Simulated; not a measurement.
Start of a relaxation of ReHg3Ru:

```yaml
crystal:
  lattice:
    - [4.48400, 0.00000, 0.00000]
    - [0.00000, 4.48400, 0.00000]
    - [0.00000, 0.00000, 4.48400]
  atoms:
    - { symbol: Re, position: [0.50000, 0.50000, 0.50000] }
    - { symbol: Hg, position: [0.50000, 0.00000, 0.00000] }
    - { symbol: Hg, position: [0.00000, 0.50000, 0.00000] }
    - { symbol: Hg, position: [0.00000, 0.00000, 0.50000] }
    - { symbol: Ru, position: [0.00000, 0.00000, 0.00000] }
```

Method: DFT PBE, scalar-relativistic, plane waves, PAW. Cutoff 420 eV, Gaussian smearing, Γ-centred meshes. Cell and atoms relax first on a coarse mesh and then on a finer one. In between, the cell is made exact in the group found at 0.06 Å. In metals the finer mesh still leaves noise of several meV/atom or more. The steps can't lower the symmetry of their start. Collinear spin is switched on along the way, since trial moments persisted in a coarse test.

A guess keeps its type if space group and coordination stay and the shape of the cell changes little (axis ratios within about 15 %, angles within 6°); the volume may change.

Q: Does this structure survive the relaxation?

A: It keeps its type: symmetry leaves only the cell edge free. The symmetry stays Pm-3m (No. 221). The end has the antiperovskite type. The volume per atom grows by 54.9 %, from 18.0 to 27.9 Å³. The shortest distance goes from 2.24 Å (Hg–Ru) to 2.59 Å (Hg–Ru). Counting neighbours within 15 % of an atom's shortest distance, the start has Hg 2, Re 12, Ru 6 and the end Hg 2, Re 12, Ru 6.

Energies over the elements count from the elements' standard structures at the same level, with no fitted energy shifts. The references include crystalline Hg.

Q: At what energy does it end?

A: +1.72 eV/atom. A positive value: parting into the elements would lower its energy.

The last run used collinear spin, an 8×8×8 mesh for its 5-atom cell and Gaussian smearing of 0.10 eV. Spin–orbit coupling, which can matter for Hg and Re, is left out. The magnetic state reached may not be the lowest. Symmetry constrained the relaxation, so the result can be a saddle point. Another cell of ReHg3Ru relaxed alike, in P4mm, lies 0.64 eV/atom lower, so this cell isn't the stable form at this level.

Wall-clock times with 5 atoms in the input, where recorded: PBE single point (2 runs), 3.2 to 19 s each; PBE cell relaxation (4 runs), 30 s to 24 min each. They ran on one thread of Arm Neoverse V1. Launch command: `dft run input.yaml --threads 1 --pin off --max-ram 2560MiB --backend cpu --events-out ev --progress --plain --runs-dir out`. Each time covers all that its run computed. The hosts were shared with other jobs. The program was a development build.
